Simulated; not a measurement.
A free-standing sheet of 4 atoms a cell, a = 4.254 Å, b = 4.254 Å, 5.22 Å between its outer atoms.

Method: DFT PBE+D3(BJ), scalar-relativistic, plane waves, PAW. Plane waves to 420 eV, a k mesh through Γ of 9×9×1 on the computed 4-atom cell and Gaussian smearing (0.02 eV); no spin polarisation. The sheet is isolated along c (Coulomb cut-off).

Path Γ–M–K–Γ, 16 steps a segment, one row in 4; levels in eV from the Fermi level, bands counted among those of the PAW valence electrons:

```csv
k (1/Å),point,band 14,band 15,band 16,band 17,band 18,band 19
0.000,Γ,-1.51,-0.63,-0.63,0.63,1.54,4.13
0.213,,-1.58,-1.22,-0.74,1.41,1.65,3.93
0.426,,-1.74,-1.68,-0.95,1.84,2.01,4.12
0.640,,-1.97,-1.91,-1.10,1.80,2.21,4.15
0.853,M,-2.08,-1.98,-1.15,1.72,2.33,3.98
0.976,,-2.13,-1.99,-1.24,1.99,2.38,4.03
1.099,,-2.26,-1.96,-1.41,2.29,2.81,4.18
1.222,,-2.31,-1.92,-1.56,2.37,3.38,4.55
1.345,K,-2.31,-1.89,-1.62,2.39,3.54,4.87
1.591,,-2.32,-1.86,-1.47,2.27,3.24,4.60
1.838,,-2.06,-1.64,-1.17,1.98,2.60,3.98
2.084,,-1.63,-1.29,-0.80,1.59,1.68,3.87
2.330,Γ,-1.51,-0.63,-0.63,0.63,1.54,4.13
```

| Property | Result |
| --- | --- |
| Band gap on the sampled k points | 1.25 eV |
| Least direct gap | 1.25 eV (the gap is direct) |
| Ionisation potential from the Kohn-Sham band edge | 7.56 eV (top face), 5.64 eV (bottom face) |
| Electron affinity from the Kohn-Sham band edge | 6.31 eV (top face), 4.39 eV (bottom face) |

(1) It is made of Cl and In and P. What are its formula and structure?

Results:

(1) InPCl$_{2}$.

```yaml
crystal:
  lattice:
    - [4.25357, 0.00000, 0.00000]
    - [-2.12678, 3.68370, 0.00000]
    - [0.00000, 0.00000, 34.52000]
  periodic: [true, true, false]
  atoms:
    - { symbol: In, position: [0.33333, 0.66667, 0.47596] }
    - { symbol: P, position: [0.66667, 0.33333, 0.45234] }
    - { symbol: Cl, position: [0.33333, 0.66667, 0.54355] }
    - { symbol: Cl, position: [0.66667, 0.33333, 0.39229] }
```

Other structures weren't ruled out.

Timing: the PBE+D3(BJ) single point behind this (4 atoms in its input) needed 2.5 min of wall time on one thread (processor not recorded). The program was a development build.
